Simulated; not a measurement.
## Gradients and hyperfine constants around a point defect in SiC with vanadium replacing C

Defect: vanadium replacing C, neutral cell, 32 atoms; a supercell of SiC (wurtzite type, P6_3mc) built from an entry of the Crystallography Open Database (COD), with the ions relaxed around the defect (PBE).

```xyz
32
Lattice="6.1520 0.0000 0.0000 -3.0760 5.3278 0.0000 0.0000 0.0000 10.0960" Properties=species:S:1:pos:R:3 pbc="T T T"
Si   -0.2979    1.6038   -0.3006
Si    0.0250    1.7916    5.0939
Si   -1.5890    4.4110    0.0900
Si   -1.5489    4.4345    5.1831
Si    2.9928    1.7590    0.0259
Si    3.1207    1.7811    5.0734
Si    1.4805    4.3776    0.0259
Si    1.5639    4.4779    5.0737
Si    1.6194    0.7768    2.7639
Si    1.5127    0.8848    7.6133
Si   -0.0558    3.6807    2.7646
Si   -0.0162    3.5329    7.6135
Si    4.8549    1.0290    2.3907
Si    4.5348    0.8435    7.5187
Si    3.0545    3.5408    2.5887
Si    3.0565    3.5419    7.6236
V     0.8826    2.2871    1.3482
C    -0.0385    1.7548    7.0001
C    -1.5722    4.4209    1.9853
C    -1.5613    4.4274    7.0504
C     3.0918    1.7621    1.9211
C     3.0428    1.7852    6.9590
C     1.5333    4.4636    1.9212
C     1.5286    4.4082    6.9592
C     1.5809    0.8588    4.5921
C     1.4288    0.8561    9.5224
C    -0.0044    3.6054    4.5924
C    -0.0832    3.4733    9.5224
C     4.6772    0.9260    4.3990
C     4.3617    0.7432    9.3569
C     3.0808    3.5558    4.4725
C     3.0443    3.5348    9.5031
```

Atoms are numbered from 1 in the order listed; like atoms form one site, named after its first atom.

The defect sits at fractional position (0.3581, 0.4293, 0.1335).

Computed with an electronic-structure code: DFT, r2SCAN, plane waves and PAW, scalar-relativistic, collinear spin, 500 eV cutoff, Γ-centred 4×4×2 k-points, Fermi–Dirac smearing 0.01 eV. Start moments as typed (μB): 1 on each V, none on the rest.

C_Q = eQV_zz/h, which is 24.18 MHz for Q = 1 b and V_zz = 10²¹ V/m²; η = (V_xx − V_yy)/V_zz.

Moments used: Q(51V) = -52.00 mb. A dash for C_Q marks nuclei without such a moment.

A_iso = (2μ₀/3) g_e μB g_N μN ρ_s(0)/(2S h), the Fermi-contact part, from the all-electron spin density at the nucleus; none is given for heavy atoms that carry spin.

The last gradient column comes from a run on the pure host: its own cell of 4 atoms at the same lattice, r2SCAN, 12×12×7 k-points, ions relaxed with PBE. Small differences can come from the two k-meshes.

Task: What gradients do the nuclei at and around the defect feel?

Result: The cell carries 1 unpaired electron (S = 1/2).

```tsv
site	atoms alike	distance (Å)	V_zz (10²¹ V/m²)	η	C_Q (MHz)	V_zz (η) in the pure host	m (μB)	A_iso (MHz)
V	1	0.00	-5.06	0.22	6.37	C 0.20 (0.00)	0.66	-23.4 (51V)
Si1	1	2.14	-6.68	0.04	–	0.37 (0.00)	-0.01	38.5 (29Si)
Si9	2	2.20	5.03	0.82	–	0.37 (0.00)	0.00	23.0 (29Si)
C21	2	2.34	1.11	0.33	–	0.20 (0.00)	0.01	-0.4 (13C)
C28	1	2.46	0.57	0.71	–	0.20 (0.00)	0.00	-4.0 (13C)
C26	1	2.46	0.57	0.72	–	0.20 (0.00)	0.00	-4.0 (13C)
Si7	1	2.54	-1.06	0.97	–	0.37 (0.00)	0.00	2.0 (29Si)
Si5	1	2.55	-1.05	0.97	–	0.37 (0.00)	0.00	2.0 (29Si)
Si13	1	2.72	-2.18	0.13	–	0.37 (0.00)	-0.01	69.0 (29Si)
Si4	1	5.02	-0.27	0.63	–	0.37 (0.00)	0.00	2.2 (29Si)
C20	1	5.46	-0.30	0.43	–	0.20 (0.00)	0.00	0.1 (13C)
```

The nearest sites are listed, then the nearest (where missing) and the farthest of each element: 11 of 29 sites, with |V_zz| up to 1.66 on the others.

Against the pure host, among the host's own atoms, the gradient tensor moves most on Si1 at 2.14 Å, by 6.68 along its most changed direction (V_zz from 0.37 to -6.68, now along another axis); on C20, the farthest listed (5.46 Å), it moves by 0.41. On Si1, Si9, C21, Si7, Si5, Si13 and Si4 the largest value lies along another axis than in the host, so the two V_zz can't be compared directly.

The impurity has 3 Si at 2.14–2.20 Å, 4 C at 2.34–2.46 Å. It stands 1.2 Å off the host's site.

The defect repeats with the cell of 32 atoms, so it feels its images. Si4 and C20 lie about as near to a second image as to the first, so V_zz and η there (zeros too) aren't those beside a lone defect. The program didn't check the stability of this electronic state in full, so a lower one may lie near. With a gap of 0.5 eV on this mesh, small gradients can still move by 0.1 × 10²¹ V/m² or more as the k-mesh gets denser. The cell keeps the host's lattice, and with the defect in it the r2SCAN pressure is 6 GPa. Where η is near 1 the sign of V_zz means little. At these positions the forces reach 0.4 eV/Å with r2SCAN. Semilocal functionals spread defect spins too far and underestimate core polarisation. Measured constants also hold orbital terms, which on transition-metal ions can be as large as the contact part and opposite in sign. On V A_iso is a small difference of large parts, and can be wrong severalfold and even in sign.

Hardware: 4 threads of Arm Neoverse V1 (aarch64; 8 cores open to the job, memory cap 8.0 GiB, no GPU), a shared host with a load of 0.7 a core. Wall time 2.8 min, CPU time 11 min, peak memory 2.3 GiB.
